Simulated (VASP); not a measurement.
# LaAs in VASP: one cell, several levels of theory, part 2 of 3

The system is zincblende LaAs, a generated structure that needn't be the ground state.

VASP 6.6.1, plane waves, PAW. Earlier steps stand in the parts before.

### Step 4. Single point with LDA

The input, INCAR:

```
ENCUT = 520.000000
SIGMA = 0.010000
EDIFF = 1.00e-07
GGA = CA
PREC = Accurate
IBRION = -1
ISIF = 2
ISMEAR = 0
NBANDS = 15
NELM = 120
NSW = 0
LASPH = .TRUE.
LCHARG = .TRUE.
LELF = .TRUE.
LWAVE = .FALSE.
LREAL = .FALSE.
```

The input, KPOINTS:

```
KPOINTS created by Atomic Simulation Environment
0
Gamma
6 6 6
0 0 0
```

The input, KPOINTS_OPT:

```
special points
6
Reciprocal
0.0000000000 0.0000000000 0.0000000000 1
0.5000000000 0.0000000000 0.5000000000 1
0.5000000000 0.2500000000 0.7500000000 1
0.3750000000 0.3750000000 0.7500000000 1
0.5000000000 0.5000000000 0.5000000000 1
0.6250000000 0.2500000000 0.6250000000 1
```

The input, POSCAR:

```
La As
 1.0000000000000000
    -0.0000000000000000    3.4001315533467720    3.4001315533467720
     3.4001315533467720    0.0000000000000000    3.4001315533467720
     3.4001315533467720    3.4001315533467720    0.0000000000000000
 La  As
   1   1
Cartesian
  0.0000000000000000  0.0000000000000000 -0.0000000000000000
  1.7000657766733860  1.7000657766733860  1.7000657766733860
```

Potentials: the recommended LDA PAW datasets, 16 valence electrons in the neutral cell.

Started as:

```sh
$ mpirun -np 1 vasp_std
```

Standard output, without the iteration lines:

```text
POSCAR found type information on POSCAR LaAs
 POSCAR found :  2 types and       2 ions
 LDA part: xc-table for (Slater(with rela. corr.)+CA(PZ))
 , standard interpolation
 POSCAR, INCAR and KPOINTS ok, starting setup
 FFT: planning ... GRIDC
 FFT: planning ... GRID_SOFT
 FFT: planning ... GRID
 WAVECAR not read
 entering main loop
 Start KPOINTS_OPT (optional k-point list driver)
k-point batch [1-6\6]
```

OSZICAR:

```text
N       E                     dE             d eps       ncg     rms          rms(c)
DAV:   1     0.136965319851E+03    0.13697E+03   -0.56361E+03   480   0.127E+03
DAV:   2     0.381109292699E+01   -0.13315E+03   -0.12276E+03   638   0.188E+02
DAV:   3    -0.126999928924E+02   -0.16511E+02   -0.16092E+02   655   0.109E+02
DAV:   4    -0.136173873581E+02   -0.91739E+00   -0.91400E+00   896   0.195E+01
DAV:   5    -0.136358777728E+02   -0.18490E-01   -0.18477E-01   638   0.294E+00    0.391E+00
DAV:   6    -0.129265156778E+02    0.70936E+00   -0.20492E+00   734   0.539E+00    0.213E+00
DAV:   7    -0.128321434717E+02    0.94372E-01   -0.27790E-01   866   0.255E+00    0.958E-01
DAV:   8    -0.128237444875E+02    0.83990E-02   -0.33974E-02   936   0.159E+00    0.240E-01
DAV:   9    -0.128236058209E+02    0.13867E-03   -0.10687E-02   899   0.956E-01    0.112E-01
DAV:  10    -0.128233334170E+02    0.27240E-03   -0.23659E-03   765   0.287E-01    0.573E-02
DAV:  11    -0.128233926912E+02   -0.59274E-04   -0.12689E-04   806   0.796E-02    0.110E-02
DAV:  12    -0.128233883323E+02    0.43588E-05   -0.33216E-05   907   0.555E-02    0.476E-03
DAV:  13    -0.128233889925E+02   -0.66019E-06   -0.18705E-06   718   0.105E-02    0.161E-03
DAV:  14    -0.128233889445E+02    0.48068E-07   -0.25721E-07   701   0.255E-03
   1 F= -.12823389E+02 E0= -.12823389E+02  d E =-.493325E-42
       N       E                     dE             ncg
DAV:   1     0.258921614925E+03   -0.23900E+04      180
DAV:   2    -0.527318954442E+03   -0.78624E+03      236
DAV:   3    -0.622592059513E+03   -0.95273E+02      283
DAV:   4    -0.628082900722E+03   -0.54908E+01      303
DAV:   5    -0.628198146412E+03   -0.11525E+00      257
DAV:   6    -0.628218398568E+03   -0.20252E-01      318
DAV:   7    -0.628218674687E+03   -0.27612E-03      250
DAV:   8    -0.628218701303E+03   -0.26616E-04      311
DAV:   9    -0.628218701833E+03   -0.53052E-06      264
DAV:  10    -0.628218701872E+03   -0.39374E-07      184
```

OUTCAR, selected sections:

```text
k-points           NKPTS =     16   k-points in BZ     NKDIM =     16   number of bands    NBANDS=     15

   NELECT =      16.0000    total number of electrons

   dimension x,y,z NGX =    36 NGY =   36 NGZ =   36
   dimension x,y,z NGXF=    72 NGYF=   72 NGZF=   72

  energy-cutoff  :      520.00
  volume of cell :       78.62
      direct lattice vectors                 reciprocal lattice vectors
     0.000000000  3.400131553  3.400131553    -0.147053134  0.147053134  0.147053134
     3.400131553  0.000000000  3.400131553     0.147053134 -0.147053134  0.147053134
     3.400131553  3.400131553  0.000000000     0.147053134  0.147053134 -0.147053134

 k-points in reciprocal lattice and weights: KPOINTS created by Atomic Simulation Env
   0.00000000  0.00000000  0.00000000       0.005
   0.16666667  0.00000000  0.00000000       0.037
   0.33333333  0.00000000  0.00000000       0.037
   0.50000000  0.00000000  0.00000000       0.019
   0.16666667  0.16666667  0.00000000       0.028
   0.33333333  0.16666667  0.00000000       0.111
   0.50000000  0.16666667  0.00000000       0.111
  -0.33333333  0.16666667  0.00000000       0.111
[... 8 more k-points ...]

 E-fermi :   3.1551

 k-point     1 :       0.0000    0.0000    0.0000
  band No.  band energies     occupation
      1     -28.9310      2.00000
      2     -12.6218      2.00000
      3     -12.6218      2.00000
      4     -12.6218      2.00000
      5      -5.9882      2.00000
      6       1.9016      2.00000
      7       1.9016      2.00000
      8       1.9016      2.00000
      9       4.4292      0.00000
     10       5.4792      0.00000
     11       5.4792      0.00000
     12       5.4792      0.00000
     13       5.6175      0.00000
     14       5.6175      0.00000
     15       5.6175      0.00000

 k-point     2 :       0.1667    0.0000    0.0000
  band No.  band energies     occupation
      1     -28.9281      2.00000
      2     -12.6913      2.00000
      3     -12.6295      2.00000
      4     -12.6295      2.00000
      5      -5.8561      2.00000
      6       1.7015      2.00000
      7       2.0076      2.00000
      8       2.0076      2.00000
      9       4.8695      0.00000
     10       5.4270      0.00000
     11       5.4270      0.00000
     12       5.4622      0.00000
     13       5.5823      0.00000
     14       5.5823      0.00000
     15       5.6189      0.00000

 k-point     3 :       0.3333    0.0000    0.0000
  band No.  band energies     occupation
      1     -28.9224      2.00000
      2     -12.8235      2.00000
      3     -12.6448      2.00000
      4     -12.6448      2.00000
      5      -5.6110      2.00000
      6       1.6843      2.00000
      7       2.1949      2.00000
      8       2.1949      2.00000
      9       5.1702      0.00000
     10       5.3681      0.00000
     11       5.3681      0.00000
     12       5.4337      0.00000
     13       5.5760      0.00000
     14       5.5760      0.00000
     15       5.6217      0.00000

 k-point     4 :       0.5000    0.0000    0.0000
  band No.  band energies     occupation
      1     -28.9195      2.00000
      2     -12.8866      2.00000
      3     -12.6525      2.00000
      4     -12.6525      2.00000
      5      -5.4992      2.00000
      6       1.8542      2.00000
      7       2.2703      2.00000
      8       2.2703      2.00000
      9       5.1930      0.00000
     10       5.3609      0.00000
     11       5.3805      0.00000
     12       5.3805      0.00000
     13       5.5820      0.00000
     14       5.5820      0.00000
     15       5.6232      0.00000

 k-point     5 :       0.1667    0.1667    0.0000
  band No.  band energies     occupation
      1     -28.9272      2.00000
      2     -12.6967      2.00000
      3     -12.6408      2.00000
      4     -12.6408      2.00000
      5      -5.8116      2.00000
      6       1.5335      2.00000
      7       2.1182      2.00000
      8       2.1182      2.00000
      9       4.9425      0.00000
     10       5.1913      0.00000
     11       5.5021      0.00000
     12       5.5021      0.00000
     13       5.5221      0.00000
     14       5.6359      0.00000
     15       5.6359      0.00000

[... the tables of k-points 6 to 16 left out ...]

  Total       -1.2522962     -1.2522962     -1.2522962      0.0000000      0.0000000      0.0000000
  in kB      -25.5211640    -25.5211640    -25.5211640      0.0000000      0.0000000      0.0000000
  external PRESSURE =     -25.5211640 kB  Pullay stress =       0.0000000 kB

 POSITION                                       TOTAL-FORCE (eV/Angst)
 -----------------------------------------------------------------------------------
      0.00000      0.00000      0.00000         0.000000      0.000000      0.000000
      1.70007      1.70007      1.70007        -0.000000     -0.000000     -0.000000
 -----------------------------------------------------------------------------------
    total drift:                               -0.000000     -0.000000      0.000000

  FREE ENERGIE OF THE ION-ELECTRON SYSTEM (eV)
  ---------------------------------------------------
  free  energy   TOTEN  =       -12.8233889445 eV

  energy  without entropy=      -12.8233889445  energy(sigma->0) =      -12.82338894
```

It took 30 s on 1 MPI rank of Intel Xeon Platinum 8488C, shared host; peak memory 0.19 GiB.

The levels at the points of KPOINTS_OPT are read from vasprun.xml.

Near the gap, in eV above the top of the last filled band v; c is the band after it:

```csv
point,v−1,v,c,c+1
Γ,-1.16,-1.16,1.36,2.41
X,-0.02,-0.02,1.40,2.27
W,-1.01,0.00,1.33,2.29
K,-0.42,-0.27,1.37,2.32
L,-0.80,-0.80,2.13,2.30
U,-0.42,-0.27,1.37,2.32
```

LDA gives a direct gap of 1.33 eV at W. The pressure is -2.55 GPa; the forces vanish within 0.01 eV/Å.

Axes a, b and c in the maps are those of this run's conventional cell (a, b, c = 6.800, 6.800, 6.800 Å).

Density in a lattice plane of the grid's cell (edges 6.80 and 6.80 Å, at 0.000 of the third edge), which holds La.

Values in e/Å³, 12 rows by 12 columns:
```
 1.74  1.40  0.27  0.06  0.03  0.02  0.02  0.02  0.03  0.06  0.27  1.40
 0.45  0.27  0.11  0.08  0.06  0.03  0.03  0.03  0.06  0.08  0.11  0.27
 0.05  0.06  0.08  0.09  0.08  0.06  0.05  0.06  0.08  0.09  0.08  0.06
 0.03  0.03  0.06  0.08  0.11  0.27  0.45  0.27  0.11  0.08  0.06  0.03
 0.02  0.02  0.03  0.06  0.27  1.40  1.74  1.40  0.27  0.06  0.03  0.02
 0.01  0.02  0.03  0.05  0.45  1.74 -0.01  1.74  0.45  0.05  0.03  0.02
 0.02  0.02  0.03  0.06  0.27  1.40  1.74  1.40  0.27  0.06  0.03  0.02
 0.03  0.03  0.06  0.08  0.11  0.27  0.45  0.27  0.11  0.08  0.06  0.03
 0.05  0.06  0.08  0.09  0.08  0.06  0.05  0.06  0.08  0.09  0.08  0.06
 0.45  0.27  0.11  0.08  0.06  0.03  0.03  0.03  0.06  0.08  0.11  0.27
 1.74  1.40  0.27  0.06  0.03  0.02  0.02  0.02  0.03  0.06  0.27  1.40
-0.01  1.74  0.45  0.05  0.03  0.02  0.01  0.02  0.03  0.05  0.45  1.74
```
Columns run along the first of these edges and rows up along the second, over one cell in 12 and 12 even steps from the bottom left corner. Atoms in the plane (fractional): La at (0.00, 0.00), La at (0.50, 0.50).

ELF in the same plane.

Ten even steps from '0' (0.03) to '9' (0.85):
```
789951000000000000015998
999731112100000121113799
876311344310001344311367
211124665310001356642111
000246764200000246764200
001356642111211124665310
001344311367876311344310
000121113799999731112100
000000015998789951000000
000000016996369961000000
000000015998789951000000
000121113799999731112100
001344311367876311344310
001356642111211124665310
000246764200000246764200
211124665310001356642111
876311344310001344311367
999731112100000121113799
789951000000000000015998
369961000000000000016996
```
Columns run along the first of these edges and rows up along the second, over one cell in 24 and 20 even steps from the bottom left corner. Atoms in the plane (fractional): La at (0.00, 0.00), La at (0.50, 0.50).

Both are smooth fields of the valence electrons: close to the nuclei they are not physical.

The highest ELF values outside the cores: 0.84 in the shell around As, 0.9 Å from As.

### Step 5. PBEsol

The input, INCAR:

```
ENCUT = 520.000000
SIGMA = 0.010000
EDIFF = 1.00e-07
GGA = PS
PREC = Accurate
IBRION = -1
ISIF = 2
ISMEAR = 0
NBANDS = 15
NELM = 120
NSW = 0
LASPH = .TRUE.
LCHARG = .FALSE.
LWAVE = .FALSE.
LREAL = .FALSE.
```

KPOINTS is that of step 4.

KPOINTS_OPT is that of step 4.

POSCAR is that of step 4.

Potentials: the recommended PBE PAW datasets, 16 valence electrons in the neutral cell.

Started as:

```sh
$ mpirun -np 1 vasp_std
```

Standard output, without the iteration lines:

```text
POSCAR found type information on POSCAR LaAs
 POSCAR found :  2 types and       2 ions
 -----------------------------------------------------------------------------
|                                                                             |
|                                                                             |
|     You enforced a specific xc type in the INCAR file but a different       |
|     I HOPE YOU KNOW WHAT YOU ARE DOING!                                     |
|                                                                             |
 -----------------------------------------------------------------------------

 LDA part: xc-table for (Slater+PW92), standard interpolation
 POSCAR, INCAR and KPOINTS ok, starting setup
 FFT: planning ... GRIDC
 FFT: planning ... GRID_SOFT
 FFT: planning ... GRID
 WAVECAR not read
 entering main loop
 Start KPOINTS_OPT (optional k-point list driver)
k-point batch [1-6\6]
```

OSZICAR:

```text
N       E                     dE             d eps       ncg     rms          rms(c)
DAV:   1     0.139544419210E+03    0.13954E+03   -0.56130E+03   480   0.125E+03
DAV:   2     0.417519114532E+01   -0.13537E+03   -0.12534E+03   624   0.189E+02
DAV:   3    -0.122253016220E+02   -0.16400E+02   -0.16063E+02   647   0.108E+02
DAV:   4    -0.130904190866E+02   -0.86512E+00   -0.86130E+00   895   0.185E+01
DAV:   5    -0.131089365527E+02   -0.18517E-01   -0.18500E-01   657   0.292E+00    0.377E+00
DAV:   6    -0.124583146994E+02    0.65062E+00   -0.18073E+00   712   0.516E+00    0.209E+00
DAV:   7    -0.123796797379E+02    0.78635E-01   -0.28746E-01   826   0.243E+00    0.944E-01
DAV:   8    -0.123793148634E+02    0.36487E-03   -0.47397E-02   928   0.192E+00    0.248E-01
DAV:   9    -0.123804199192E+02   -0.11051E-02   -0.16089E-02   960   0.104E+00    0.127E-01
DAV:  10    -0.123801594533E+02    0.26047E-03   -0.25615E-03   657   0.264E-01    0.649E-02
DAV:  11    -0.123803176415E+02   -0.15819E-03   -0.69385E-04   888   0.169E-01    0.201E-02
DAV:  12    -0.123803275189E+02   -0.98774E-05   -0.52666E-05   778   0.419E-02    0.181E-02
DAV:  13    -0.123803411730E+02   -0.13654E-04   -0.75487E-05   690   0.621E-02    0.701E-03
DAV:  14    -0.123803463308E+02   -0.51578E-05   -0.40097E-05   861   0.323E-02    0.430E-03
DAV:  15    -0.123803469322E+02   -0.60136E-06   -0.34285E-06   798   0.119E-02    0.253E-03
DAV:  16    -0.123803473180E+02   -0.38584E-06   -0.18253E-06   874   0.640E-03    0.141E-03
DAV:  17    -0.123803473565E+02   -0.38483E-07   -0.37603E-07   608   0.404E-03
   1 F= -.12380347E+02 E0= -.12380347E+02  d E =-.279927E-16
       N       E                     dE             ncg
DAV:   1     0.276603704774E+03   -0.23723E+04      180
DAV:   2    -0.526710176553E+03   -0.80331E+03      236
DAV:   3    -0.620446840559E+03   -0.93737E+02      268
DAV:   4    -0.626280936415E+03   -0.58341E+01      294
DAV:   5    -0.626616300029E+03   -0.33536E+00      259
DAV:   6    -0.626642336247E+03   -0.26036E-01      302
DAV:   7    -0.626642798030E+03   -0.46178E-03      266
DAV:   8    -0.626642837223E+03   -0.39193E-04      302
DAV:   9    -0.626642838439E+03   -0.12155E-05      280
DAV:  10    -0.626642838528E+03   -0.89238E-07      238
```

From OUTCAR:

```text
k-points           NKPTS =     16   k-points in BZ     NKDIM =     16   number of bands    NBANDS=     15

   NELECT =      16.0000    total number of electrons

   dimension x,y,z NGX =    36 NGY =   36 NGZ =   36
   dimension x,y,z NGXF=    72 NGYF=   72 NGZF=   72

  energy-cutoff  :      520.00
  volume of cell :       78.62
      direct lattice vectors                 reciprocal lattice vectors
     0.000000000  3.400131553  3.400131553    -0.147053134  0.147053134  0.147053134
     3.400131553  0.000000000  3.400131553     0.147053134 -0.147053134  0.147053134
     3.400131553  3.400131553  0.000000000     0.147053134  0.147053134 -0.147053134

 k-points in reciprocal lattice and weights: KPOINTS created by Atomic Simulation Env
   0.00000000  0.00000000  0.00000000       0.005
   0.16666667  0.00000000  0.00000000       0.037
   0.33333333  0.00000000  0.00000000       0.037
   0.50000000  0.00000000  0.00000000       0.019
   0.16666667  0.16666667  0.00000000       0.028
   0.33333333  0.16666667  0.00000000       0.111
   0.50000000  0.16666667  0.00000000       0.111
  -0.33333333  0.16666667  0.00000000       0.111
[... 8 more k-points ...]

 E-fermi :   3.1586

 k-point     1 :       0.0000    0.0000    0.0000
  band No.  band energies     occupation
      1     -28.9827      2.00000
      2     -12.6333      2.00000
      3     -12.6333      2.00000
      4     -12.6333      2.00000
      5      -5.9108      2.00000
      6       1.9448      2.00000
      7       1.9448      2.00000
      8       1.9448      2.00000
      9       4.5851      0.00000
     10       5.7598      0.00000
     11       5.7598      0.00000
     12       5.7598      0.00000
     13       5.9163      0.00000
     14       5.9163      0.00000
     15       5.9163      0.00000

 k-point     2 :       0.1667    0.0000    0.0000
  band No.  band energies     occupation
      1     -28.9799      2.00000
      2     -12.7017      2.00000
      3     -12.6409      2.00000
      4     -12.6409      2.00000
      5      -5.7789      2.00000
      6       1.7489      2.00000
      7       2.0511      2.00000
      8       2.0511      2.00000
      9       5.0629      0.00000
     10       5.6376      0.00000
     11       5.6376      0.00000
     12       5.7407      0.00000
     13       5.8654      0.00000
     14       5.8654      0.00000
     15       5.9178      0.00000

 k-point     3 :       0.3333    0.0000    0.0000
  band No.  band energies     occupation
      1     -28.9742      2.00000
      2     -12.8319      2.00000
      3     -12.6561      2.00000
      4     -12.6561      2.00000
      5      -5.5338      2.00000
      6       1.7315      2.00000
      7       2.2391      2.00000
      8       2.2391      2.00000
      9       5.4039      0.00000
     10       5.5830      0.00000
     11       5.5830      0.00000
     12       5.7110      0.00000
     13       5.8673      0.00000
     14       5.8673      0.00000
     15       5.9209      0.00000

 k-point     4 :       0.5000    0.0000    0.0000
  band No.  band energies     occupation
      1     -28.9714      2.00000
      2     -12.8941      2.00000
      3     -12.6636      2.00000
      4     -12.6636      2.00000
      5      -5.4218      2.00000
      6       1.8987      2.00000
      7       2.3150      2.00000
      8       2.3150      2.00000
      9       5.4191      0.00000
     10       5.6170      0.00000
     11       5.6348      0.00000
     12       5.6348      0.00000
     13       5.8743      0.00000
     14       5.8743      0.00000
     15       5.9224      0.00000

 k-point     5 :       0.1667    0.1667    0.0000
  band No.  band energies     occupation
      1     -28.9789      2.00000
      2     -12.7069      2.00000
      3     -12.6521      2.00000
      4     -12.6521      2.00000
      5      -5.7345      2.00000
      6       1.5821      2.00000
      7       2.1612      2.00000
      8       2.1612      2.00000
      9       5.1283      0.00000
     10       5.3320      0.00000
     11       5.7865      0.00000
     12       5.7895      0.00000
     13       5.7895      0.00000
     14       5.9306      0.00000
     15       5.9307      0.00000

[... the tables of k-points 6 to 16 left out ...]

  Total       -0.7267398     -0.7267398     -0.7267398     -0.0000000     -0.0000000      0.0000000
  in kB      -14.8105896    -14.8105896    -14.8105896     -0.0000000     -0.0000000      0.0000000
  external PRESSURE =     -14.8105896 kB  Pullay stress =       0.0000000 kB

 POSITION                                       TOTAL-FORCE (eV/Angst)
 -----------------------------------------------------------------------------------
      0.00000      0.00000      0.00000         0.000000      0.000000      0.000000
      1.70007      1.70007      1.70007        -0.000000     -0.000000     -0.000000
 -----------------------------------------------------------------------------------
    total drift:                                0.000000      0.000000      0.000000

  FREE ENERGIE OF THE ION-ELECTRON SYSTEM (eV)
  ---------------------------------------------------
  free  energy   TOTEN  =       -12.3803473565 eV

  energy  without entropy=      -12.3803473565  energy(sigma->0) =      -12.38034736
```

It took 44 s on 1 MPI rank of Intel Xeon Platinum 8488C, shared host; peak memory 0.21 GiB.

The levels at the points of KPOINTS_OPT are read from vasprun.xml.

Band energies at the special points (eV, zero at the top of v, the last band that the electrons fill by count):

```csv
point,v−1,v,c,c+1
Γ,-1.16,-1.16,1.48,2.65
X,-0.02,-0.02,1.44,2.46
W,-0.99,0.00,1.36,2.44
K,-0.42,-0.27,1.40,2.53
L,-0.79,-0.79,2.31,2.51
U,-0.42,-0.27,1.40,2.53
```

Gap with PBEsol: 1.36 eV, direct (W). Pressure: -1.48 GPa; the forces vanish within 0.01 eV/Å.

(Continued in part 3 of 3.)
